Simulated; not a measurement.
# Ga2SeS: band edges up the ladder

The task here is to estimate one member of a computed series from the others.

Computed with an electronic-structure code (DFT PBE+D3(BJ), scalar-relativistic, plane waves, PAW, unless a step's input says otherwise).

That is the level of the relaxation; later steps name their own.

### The system as given

Symmetry: Pm, No. 6, monoclinic system. Conventional cell: a = 6.362 Å, b = 3.673 Å, c = 15.626 Å, α = 90.00°, β = 90.00°, γ = 90.00°. Around Ga (site symmetry m) lie 1 Ga at 2.28 Å and 3 Se at 2.44 Å. Ga (site symmetry m) is surrounded by 1 Ga at 2.28 Å and 3 S at 2.44 Å. Ga (site symmetry m) is surrounded by 1 Ga at 2.28 Å and 2 S at 2.44 Å and 1 Se at 2.44 Å. Ga (site symmetry m) is surrounded by 1 Ga at 2.28 Å and 2 Se at 2.44 Å and 1 S at 2.44 Å. Only part of the 16 independent sites is listed.

Structure file:

```
Ga S Se
1.0
     7.34640    0.00000    0.00000
    -1.83660    3.18108    0.00000
     0.00000    0.00000   15.62631
Ga S Se
8 4 4
Direct
  0.16667 0.66667 0.17700
  0.66667 0.66667 0.17700
  0.33333 0.33333 0.67700
  0.83333 0.33333 0.67700
  0.16667 0.66667 0.32300
  0.66667 0.66667 0.32300
  0.33333 0.33333 0.82300
  0.83333 0.33333 0.82300
  0.16667 0.66667 0.60000
  0.66667 0.66667 0.60000
  0.16667 0.66667 0.90000
  0.33333 0.33333 0.40000
  0.33333 0.33333 0.10000
  0.83333 0.33333 0.10000
  0.66667 0.66667 0.90000
  0.83333 0.33333 0.40000
```

The first run:

(A quick probe on a coarse mesh, which set the mesh and smearing, is not shown.)

input.yaml reads:

```yaml
crystal:
  lattice:
    - [7.34639744, 0.0, 0.0]
    - [-1.83659936, 3.18108341, 0.0]
    - [0.0, 0.0, 15.62630958]
  atoms:
    - { symbol: Ga, position: [0.16666667, 0.66666667, 0.177] }
    - { symbol: Ga, position: [0.66666667, 0.66666667, 0.177] }
    - { symbol: Ga, position: [0.33333333, 0.33333333, 0.677] }
    - { symbol: Ga, position: [0.83333333, 0.33333333, 0.677] }
    - { symbol: Ga, position: [0.16666667, 0.66666667, 0.323] }
    - { symbol: Ga, position: [0.66666667, 0.66666667, 0.323] }
    - { symbol: Ga, position: [0.33333333, 0.33333333, 0.823] }
    - { symbol: Ga, position: [0.83333333, 0.33333333, 0.823] }
    - { symbol: S, position: [0.16666667, 0.66666667, 0.6] }
    - { symbol: S, position: [0.66666667, 0.66666667, 0.6] }
    - { symbol: Se, position: [0.33333333, 0.33333333, 0.1] }
    - { symbol: Se, position: [0.83333333, 0.33333333, 0.1] }
    - { symbol: S, position: [0.16666667, 0.66666667, 0.9] }
    - { symbol: Se, position: [0.66666667, 0.66666667, 0.9] }
    - { symbol: S, position: [0.33333333, 0.33333333, 0.4] }
    - { symbol: Se, position: [0.83333333, 0.33333333, 0.4] }
basis:
  ecutwfc: 420
kpoints:
  mp_grid: { grid: [6, 6, 2] }
hamiltonian:
  xc: pbe
  dispersion: d3bj
scf:
  occupations: { method: gaussian, width: 0.1 }
output:
  forces: true
  stress: true
  eigenvalues: true
relax:
  adjacent_minimum: "off"
  f_tol: 0.05
  max_steps: 80
  cell: { stress_tol: 0.5 }
```

Started as:

```bash
$ dft run input.yaml --threads 4 --pin off --max-ram 10240MiB --backend cpu --events-out ev --progress --plain --runs-dir out
```

Among the steps run: Coarse relaxation; Full relaxation; Band edges over the whole zone; Levels with PBE+D3(BJ); The run at PBE+D3(BJ) on the hybrid's mesh; Levels with HSE06; Levels with PBE+D3(BJ), spin-orbit coupling.

One table of the session follows, with a row left open; its other results are not shown here.

| level | gap (eV) | least direct gap (eV) |
| --- | --- | --- |
| PBE+D3(BJ) | 1.19 | 1.19 |
| PBE+D3(BJ) on the hybrid's mesh | 1.18 | 1.18 |
| HSE06 | 2.04 | 2.04 |
| PBE+D3(BJ), spin-orbit coupling | ? | ? |

Estimate the missing values for PBE+D3(BJ), spin-orbit coupling.

As computed: gap (eV): 1.17; least direct gap (eV): 1.17. In the column «gap (eV)» it is the lowest.

Gaps are by band count over the mesh and the named points; a gap of 0 means that the bands overlap or touch.

Time and hardware: 8 timed runs behind this (inputs of 16 atoms) took 9.3 s to 7.6 min of wall time each (median 3.6 min), on 4 threads of Intel Xeon Platinum 8375C (Ice Lake). Of these: PBE+D3(BJ) single point, 20 s; PBE+D3(BJ) cell relaxation (2 runs), 3.2 to 4.2 min each. This isn't a like-for-like benchmark. The hosts were shared with other jobs. The program was a development build.
